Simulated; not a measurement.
## Relaxing GaBi in the rocksalt type

First guess:

```
CELL_PARAMETERS angstrom
0.00000 2.84919 2.84919
2.84919 0.00000 2.84919
2.84919 2.84919 0.00000
ATOMIC_POSITIONS crystal
Ga 0.00000 0.00000 0.00000
Bi 0.50000 0.50000 0.50000
```

Method: DFT, PBE, PAW with the program's default frozen-core files, scalar-relativistic.

Cell and atoms relax within the symmetry of the start on a 11×11×11 k mesh with 0.03 eV Fermi–Dirac smearing.

The start is built from a prototype, known or not as a phase of this compound; the cutoff is 420 eV.

Spin–orbit coupling is left out, though it moves levels of the heavy atoms by tenths of an eV or more.

Question: What is the pressure of the first guess?

Answer: 10.58 GPa.

Question: What does it relax to?

Answer: a = 5.998 Å, b = 5.998 Å, c = 5.998 Å, α = 90.00°, β = 90.00°, γ = 90.00° (conventional cell), 26.97 Å³ per atom:
Space group Fm-3m (No. 225). a = 5.998 Å, b = 5.998 Å, c = 5.998 Å, α = 90.00°, β = 90.00°, γ = 90.00°
```tsv
atom	site	symmetry	x	y	z
Ga	4a	m-3m	0.0000	0.0000	0.0000
Bi	4b	m-3m	0.5000	0.0000	0.0000
```

Question: How much energy does the relaxation release?

Answer: 110 meV/atom.

Cost: the run behind this (2 atoms in its input) needed 12 s of wall time on one thread (processor not recorded). Launch command: `dft run input.yaml --threads 1 --pin off --max-ram 2048MiB --backend cpu --events-out ev --progress --plain --runs-dir out`. The program was a development build.
